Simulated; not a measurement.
CsH: frozen-core PAW against all-electron methods

```
CELL_PARAMETERS angstrom
0.00000 3.49978 3.49978
3.49978 0.00000 3.49978
3.49978 3.49978 0.00000
ATOMIC_POSITIONS crystal
Cs 0.00429 0.00429 0.99571
H 0.25000 0.25000 0.25000
```

Atom numbers follow the list: Cs1, H2.

The structure comes from a relaxation in the same program, started in the zincblende type. Whether it is a known phase or the ground state wasn't checked. The listed cell was then made from it by scaling, straining or moving an atom.

No spin–orbit coupling, which matters for the heavy atoms here.

Levels of theory: DFT, PBE, PAW with the program's default frozen-core files, scalar-relativistic; DFT, PBE, all-electron PAW with datasets made for the crystal, scalar-relativistic; DFT, PBE, all-electron LAPW, scalar-relativistic.

For PAW: a Γ-centred 11×11×11 k mesh, Fermi–Dirac smearing of 0.05 eV, cutoff 420 eV, no spin polarisation. The crystal-made all-electron datasets (AE datasets) take a cutoff of 160 eV at this cell. LAPW targets a basis error of 0.5 meV/atom. The runs share mesh, smearing and spin set-up. Plane-wave (PAW) pressures include the program's estimate of the Pulay term.

Stress and pressure are positive in compression.

The change that made this cell: atom 1 (Cs) moved by (0.0000, 0.0000, 0.0300) Å.

```csv
quantity,PAW,AE datasets,LAPW
pressure (GPa),0.00,0.00,0.00
stress xy (GPa),0.06,0.06,0.06
"force on Cs1, z (eV/Å)",-0.023,-0.023,-0.023
"force on H2, z (eV/Å)",0.023,0.023,0.023
band gap (eV),2.886,2.886,2.886
```

PAW's pressure differs from the LAPW value by about 0.01 GPa or less.

Time and hardware: 3 timed runs behind this (inputs of 2 atoms) took 8.3 to 18 s of wall time each, on one thread of Intel Xeon 6975P-C (Granite Rapids). Launch command: `dft run input.yaml --threads 1 --pin off --max-ram 2048MiB --backend cpu --events-out ev --progress --plain --runs-dir out`. The hosts were shared, and the program was a development build.
